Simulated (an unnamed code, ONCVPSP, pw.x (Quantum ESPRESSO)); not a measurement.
## What a changed setting does to a pw.x run (sc Al)

Potential: optimised norm-conserving Vanderbilt (ONCV), ONCVPSP 4.0.1.1 (patched build), PBE; core [Ne], reference 3s2 3p1; waves: 3s: rc 2.10 bohr, ncon 3, nbas 6, qcut 2.7 1/bohr, 2 projectors, debl 0.8 Ha; 3p: rc 2.20 bohr, ncon 4, nbas 8, qcut 3.4 1/bohr, 2 projectors, debl 3.9 Ha; d scattering state at 0.08 Ha: rc 2.15 bohr, ncon 5, nbas 8, qcut 3.7 1/bohr, 2 projectors, debl 1.5 Ha; local part: polynomial inside 1.75 bohr (lpopt 3, dvloc0 0 Ha); core correction: none.

The reference run (k-mesh 12³, cutoffs 50/200 Ry, Fermi–Dirac 0.01 Ry, mixing_beta 0.4, conv_thr 1e-9, no spin) gives 0.64 GPa at 20.086 Å³/atom, where all-electron LAPW gives 0.26 GPa. This run, with its own iteration cap, changes smearing to fermi, a wrong or extreme entry chosen on purpose.

```
&control
  calculation='scf', prefix='x', pseudo_dir='./', outdir='./tmp', tstress=.true., disk_io='none'
/
&system
  ibrav=0, nat=1, ntyp=1, ecutwfc=50, ecutrho=200, nbnd=8,
  occupations='smearing', smearing='fermi', degauss=0.01
/
&electrons
  conv_thr=1e-09, mixing_beta=0.4, electron_maxstep=70
/
ATOMIC_SPECIES
Al 1.0 Al.UPF
CELL_PARAMETERS angstrom
  2.71830272 0.00000000 0.00000000
  0.00000000 2.71830272 0.00000000
  0.00000000 0.00000000 2.71830272
ATOMIC_POSITIONS crystal
Al 0.0000 0.0000 0.0000
K_POINTS automatic
12 12 12 0 0 0
```

```bash
pw.x < Al.scf.in > Al.scf.out
```

**Question.** How does the run end?

**Answer.** It stops with "set_occupations: smearing fermi unknown".

```
Error in routine  set_occupations (1):
      smearing fermi unknown
```

Cost: one of the runs behind this, made with ONCVPSP, needed 4.2 s of wall time on one thread of Arm Neoverse N1. The command was `oncvpsp.x < Al.dat > Al.out`. The host was shared with other jobs, which can slow a run. The version of Quantum ESPRESSO was 7.5.
